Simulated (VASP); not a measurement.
Here is a VASP 6.6.1 calculation.

File INCAR:

```
PREC = Accurate
ENCUT = 520
EDIFF = 1E-7
ISMEAR = 0
SIGMA = 0.05
LREAL = F
LASPH = T
NELM = 100
ALGO = Normal
ISIF = 2
LWAVE = F
LCHARG = F
LDIPOL = T
IDIPOL = 3
DIPOL = 0.5 0.5 0.500
GGA = PE
NBANDS = 35
LVHAR = T
LVACPOTAV = T
```

The input KPOINTS:

```
Automatic mesh
0
Gamma
  18 18 1
```

POSCAR

```
WSe2                                    
1.0
    3.2870051579     -0.0000000152     -0.0000000000
    1.6435025555      2.8466299420      0.0000000000
    0.0000000000      0.0000000000     26.1838419647
  Se              W             
     4     2
Direct
     0.9999999990000035    0.9999999990000035    0.3135900610639187
     0.9999999990000035    0.9999999990000035    0.4423029765754261
     0.6666666650000010    0.6666666650000010    0.5581297828209655
     0.6666666650000010    0.6666666650000010    0.6868713230531627
     0.3333333320000023    0.3333333320000023    0.3780126781640550
     0.9999999979999998    0.9999999979999998    0.6224856466224692
```

Potentials or basis: VASP PAW PBE potentials, release 64 (Se, W_sv).

The run is started by

```sh
$ cat potpaw_PBE.64/Se/POTCAR potpaw_PBE.64/W_sv/POTCAR > POTCAR
$ mpirun -np 1 vasp_std > vasp.out
```

Task: Predict the band gap on the k mesh.

Result: 1.30 eV, indirect (least direct gap 1.59 eV).

Task: Estimate the ionisation potential of the upper face.

Result: 4.87 eV.

Forces in eV/Å, atoms in the order of the input:
```
Se   0.000  0.000 -0.125
Se   0.000  0.000 -0.021
Se   0.000  0.000  0.021
Se   0.000  0.000  0.126
W    0.000  0.000 -0.080
W    0.000  0.000  0.079
```

Caveat: spin-orbit coupling is left out, which moves the levels of the heavy elements. A hybrid or GW would open this gap; PBE tends to underestimate it.

Cost: the PBE single point behind this (6 atoms in its input) took 4.1 min of wall time on one MPI rank of Intel Xeon 6975P-C (Granite Rapids). The host was shared with other jobs, which can slow a run.
